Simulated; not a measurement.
The calculation used an electronic-structure code, DFT PBE, scalar-relativistic, plane waves, PAW. Settings: cutoff 420 eV, Γ-centred meshes spaced at most about 0.3 Å⁻¹, and about 0.25 Å⁻¹ or finer for metals (2π included), Gaussian smearing. No spin polarisation.

Each guess is relaxed in cell and atoms at zero pressure, on a coarse mesh first where it starts far from rest and then on a converged one. The steps can't lower the symmetry of the start, but it can rise. Energies are static (0 K, no zero-point motion).

Two unrelaxed guesses for Te5W:

A.

```xyz
6
Lattice="6.7906 0.0000 0.0000 -3.3953 5.8809 0.0000 0.0000 0.0000 5.5920" Properties=species:S:1:pos:R:3 pbc="T T T"
Te    0.0000    3.9206    0.0000
Te    3.3954    1.9603    0.0000
Te    0.0000    3.9206    2.7960
Te    3.3954    1.9603    2.7960
Te    0.0000    0.0000    0.0000
W     0.0000    0.0000    2.7960
```

B.

```xyz
6
Lattice="0.0000 4.7931 4.7931 4.7931 0.0000 4.7931 4.7931 4.7931 0.0000" Properties=species:S:1:pos:R:3 pbc="T T T"
Te    6.0908    6.0908    6.0908
Te    3.4953    3.4953    6.0908
Te    3.4953    6.0908    3.4953
Te    6.0908    3.4953    3.4953
Te    2.3965    2.3965    2.3965
W     4.7931    4.7931    4.7931
```

Question: Where do they end, and which end is lower?

Answer: A ends lower, by 43 meV/atom. A: P6/mmm at 37.2 Å³/atom → P6/mmm at 26.3 Å³/atom; B: F-43m at 36.7 Å³/atom → F-43m at 50.5 Å³/atom. Counting Te atoms around W (those within 1.25 times the shortest such distance or 1.15 times the sum of covalent radii), the end of A has W 8 and the end of B has W 4. The end of A holds Te–Te bonds in all directions (shortest 3.01 Å); in the end of B the shortest Te–Te distance is 3.41 Å. End of A. Conventional cell: a = 5.496 Å, c = 6.028 Å. Te on a site of symmetry -6m2 is surrounded by 8 Te at 3.01–3.17 Å; Te on a second site of symmetry -6m2 has 5 Te at 3.01–3.17 Å and 3 W at 3.17 Å; W is surrounded by 8 Te at 3.01–3.17 Å; 1 more site not described. End of B. Conventional cell: a = 10.661 Å. Te on a site of symmetry 3m is surrounded by 1 W at 2.53 Å, 3 Te at 3.41 Å, 3 Te at 4.13 Å and 3 Te at 4.46 Å; Te on a site of symmetry -43m is surrounded by 12 Te at 4.46 Å and 4 W at 4.62 Å (long contacts); W is surrounded by 4 Te at 2.53 Å and 4 Te at 4.62 Å.

Ends held by symmetry can be saddle points. Neither end is the lowest form computed: that has space group P-62m (No. 189) and lies 0.40 eV/atom below the better end. Even the lowest of the cells shown lies +0.73 eV/atom against the elements. Spin–orbit coupling, which can matter for Te and W, is left out. Some structure types and database cells were kept out of the candidates from the start, so a known form may be missing.
